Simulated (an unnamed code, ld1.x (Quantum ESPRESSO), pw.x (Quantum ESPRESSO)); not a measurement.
Equation-of-state test of one RRKJ potential (Mo (Z = 42))

Mo (Z = 42), norm-conserving RRKJ (Kleinman–Bylander form), made with ld1.x (Quantum ESPRESSO) 7.5 (LDA (PW92), scalar-relativistic). Core [Kr], reference 4d5 5s1 5p0. Waves: 5p (bound, empty): rc 3.10 bohr; 4d (bound): rc 1.55 bohr; 5s (bound): rc 2.10 bohr. Local part: the s channel. Core correction: a·sin(br)/r model core inside 1.40 bohr. rho0 = 0.02.

Atomic tests: cutoffs needed: 40 Ry and 70 Ry (the cutoffs (Ry, on a coarse ladder) from which the occupation-weighted sum of valence levels, in a spherical-Bessel basis at the reference potential, stays within 10 and 1 mRy of its value at 400 Ry); ghost test: no extra level below or beside the all-electron valence levels (p, d, s, f tested) (spherical-Bessel basis up to 400 Ry, 20 bohr box); configuration tests: 1 of 9 tests not solved or not reliable.

Crystal test: bcc Mo in pw.x 7.5, no spin, 15³ k-points, Fermi–Dirac smearing 0.01 Ry, cutoffs 85/340 Ry. The lattice is a test structure that the element need not adopt, and mesh and smearing are coarse.

pw.x input:

```
&control
  calculation='scf', prefix='x', pseudo_dir='./', outdir='./tmp', tstress=.true., disk_io='low'
/
&system
  ibrav=0, nat=1, ntyp=1, ecutwfc=85, ecutrho=340, nbnd=10,
  occupations='smearing', smearing='fd', degauss=0.01
/
&electrons
  conv_thr=1e-09, mixing_beta=0.4, electron_maxstep=70
/
ATOMIC_SPECIES
Mo 1.0 Mo.UPF
CELL_PARAMETERS angstrom
  -1.55592598 1.55592598 1.55592598
  1.55592598 -1.55592598 1.55592598
  1.55592598 1.55592598 -1.55592598
ATOMIC_POSITIONS crystal
Mo 0.0000 0.0000 0.0000
K_POINTS automatic
15 15 15 0 0 0
```

```bash
pw.x < Mo.scf.in > Mo.scf.out
```

Q: How does the run end?

A: It converges; the pressure is 7.22 GPa against 0.24 GPa from all-electron LAPW. The largest radius (3.10 bohr) exceeds half the bond length (2.55 bohr), so the spheres overlap, which is one possible source of error among others. This is a poor potential for the solid. Atomic configuration tests: 1 of 9 tests not solved or not reliable. The log shows:

```
     lattice parameter (alat)  =       5.0927  a.u.
     unit-cell volume          =     101.6772 (a.u.)^3
     number of electrons       =         6.00
     number of Kohn-Sham states=           10
     kinetic-energy cutoff     =      85.0000  Ry
     charge density cutoff     =     340.0000  Ry
     scf convergence threshold =      1.0E-09
     Exchange-correlation= PW
     number of k points=   120  Fermi-Dirac smearing, width (Ry)=  0.0100
     iteration #  1     ecut=    85.00 Ry     beta= 0.40
     total energy              =     -26.45697957 Ry
     estimated scf accuracy    <       0.11843022 Ry
     iteration #  2     ecut=    85.00 Ry     beta= 0.40
     total energy              =     -26.45767533 Ry
     estimated scf accuracy    <       0.01468425 Ry
     iteration #  3     ecut=    85.00 Ry     beta= 0.40
     total energy              =     -26.46065282 Ry
     estimated scf accuracy    <       0.00022863 Ry
     iteration #  4     ecut=    85.00 Ry     beta= 0.40
     total energy              =     -26.46066884 Ry
     estimated scf accuracy    <       0.00006397 Ry
     iteration #  5     ecut=    85.00 Ry     beta= 0.40
     total energy              =     -26.46068269 Ry
     estimated scf accuracy    <       0.00000069 Ry
     iteration #  6     ecut=    85.00 Ry     beta= 0.40
     total energy              =     -26.46068280 Ry
     estimated scf accuracy    <       0.00000013 Ry
     iteration #  7     ecut=    85.00 Ry     beta= 0.40
     the Fermi energy is    14.5572 ev
!    total energy              =     -26.46068283 Ry
     estimated scf accuracy    <          3.2E-10 Ry
     smearing contrib. (-TS)   =      -0.00302644 Ry
     The total energy is F=E-TS. E is the sum of the following terms:
     one-electron contribution =      11.32376174 Ry
     hartree contribution      =       0.37624585 Ry
     xc contribution           =     -15.87871899 Ry
     ewald contribution        =     -22.27894499 Ry
     convergence has been achieved in   7 iterations
          total   stress  (Ry/bohr**3)                   (kbar)     P=       72.19
```

Run time: one of the runs behind this took 1.4 s (wall time) on one thread of Arm Neoverse V2. The machine was shared with other jobs.
